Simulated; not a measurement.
Level of theory: DFT PBE, scalar-relativistic, plane waves, PAW. All cells share a 420 eV cutoff and Γ-centred k meshes spaced at most about 0.3 Å⁻¹ (about 0.25 or finer for metals, 2π included). No spin polarisation.

All energies are static (0 K, no zero-point motion).

Problem. Order these relaxed structures of ZrPd₂Se₅ by energy, lowest first, with the energy over the lowest of them.
A.

```xyz
8
Lattice="3.7650 0.0000 0.0000 -1.8825 3.2606 0.0000 0.0000 0.0000 15.7488" Properties=species:S:1:pos:R:3 pbc="T T T"
Zr    0.0000    0.0000    0.0000
Pd    0.0000    2.1737    6.2357
Pd    1.8825    1.0869    9.5131
Se    1.8825    1.0869    5.0208
Se    0.0000    2.1737   10.7280
Se    0.0000    0.0000    7.8744
Se    0.0000    2.1737    1.6001
Se    1.8825    1.0869   14.1487
```

B.

```xyz
16
Lattice="2.6121 -6.3333 0.0000 2.6121 6.3333 0.0000 0.0000 0.0000 12.2019" Properties=species:S:1:pos:R:3 pbc="T T T"
Zr    2.6121    3.7134    3.0505
Zr    2.6121   -3.7134    9.1514
Pd    2.6121   -4.4988    5.3820
Pd    2.6121   -4.4988    0.7190
Pd    2.6121    4.4988    6.8199
Pd    2.6121    4.4988   11.4829
Se    2.6121    5.7497    4.6240
Se    2.6121    2.3346    5.4950
Se    2.6121    5.7497    1.4770
Se    2.6121    2.3346    0.6059
Se    2.6121   -5.7497    7.5779
Se    2.6121   -2.3346    6.7068
Se    2.6121   -5.7497   10.7249
Se    2.6121   -2.3346   11.5960
Se    2.6121    3.3356    9.1514
Se    2.6121   -3.3356    3.0505
```

C.

```xyz
16
Lattice="1.9169 -6.2433 0.0000 1.9169 6.2433 0.0000 0.0000 0.0000 16.1635" Properties=species:S:1:pos:R:3 pbc="T T T"
Zr    1.9169    2.2030   12.1226
Zr    1.9169   -2.2030    4.0409
Pd    1.9169   -3.6838    9.6622
Pd    1.9169   -3.6838   14.5831
Pd    1.9169    3.6838    1.5804
Pd    1.9169    3.6838    6.5013
Se    1.9169    0.8349    9.9662
Se    1.9169    0.8349   14.2790
Se    1.9169   -2.3351   12.1226
Se    1.9169    4.1436    9.1086
Se    1.9169    4.1436   15.1367
Se    1.9169   -0.8349    1.8845
Se    1.9169   -0.8349    6.1973
Se    1.9169    2.3351    4.0409
Se    1.9169   -4.1436    1.0268
Se    1.9169   -4.1436    7.0549
```

D.

```xyz
16
Lattice="3.5859 0.0000 0.0000 0.0000 16.1159 0.0000 0.0000 0.0000 6.8191" Properties=species:S:1:pos:R:3 pbc="T T T"
Zr    0.0000    8.0579    1.6335
Zr    1.7929    0.0000    5.1857
Pd    1.7929    5.5450    2.9640
Pd    1.7929   10.5708    2.9640
Pd    0.0000    2.5129    3.8552
Pd    0.0000   13.6030    3.8552
Se    1.7929    6.3208    0.5688
Se    1.7929    9.7950    0.5688
Se    1.7929    8.0579    3.7270
Se    0.0000   11.2112    4.5448
Se    0.0000    4.9047    4.5448
Se    0.0000    1.7371    6.2504
Se    0.0000   14.3787    6.2504
Se    0.0000    0.0000    3.0921
Se    1.7929    3.1532    2.2743
Se    1.7929   12.9626    2.2743
```

Solution. A (0 meV/atom), D (23 meV/atom), C (55 meV/atom), B (85 meV/atom). Forms: A P-3m1; D Pmmn; C Cmcm; B Cmcm. Counting Se atoms around Pd and Zr (those within 1.25 times the shortest such distance or 1.15 times the sum of covalent radii, 1.27 where that leaves under three; a plus sign parts nearer from farther groups): A has Zr 6, Pd 3+3; D has Zr 6, Pd 5; C has Zr 4, Pd 6; B has Zr 6, Pd 6. All come from invented guesses.

For metals, differences of a few meV/atom aren't resolved. No dispersion correction is applied, so the spacing and binding between layers, chains or molecules are poorly described (P-3m1, Pmmn, Cmcm at 24.2 Å³/atom), and this can change margins and order among such cells. Cells relaxed within their symmetry can be saddle points. Some structure types and database cells were kept out of the candidates from the start, so a known form may be missing.
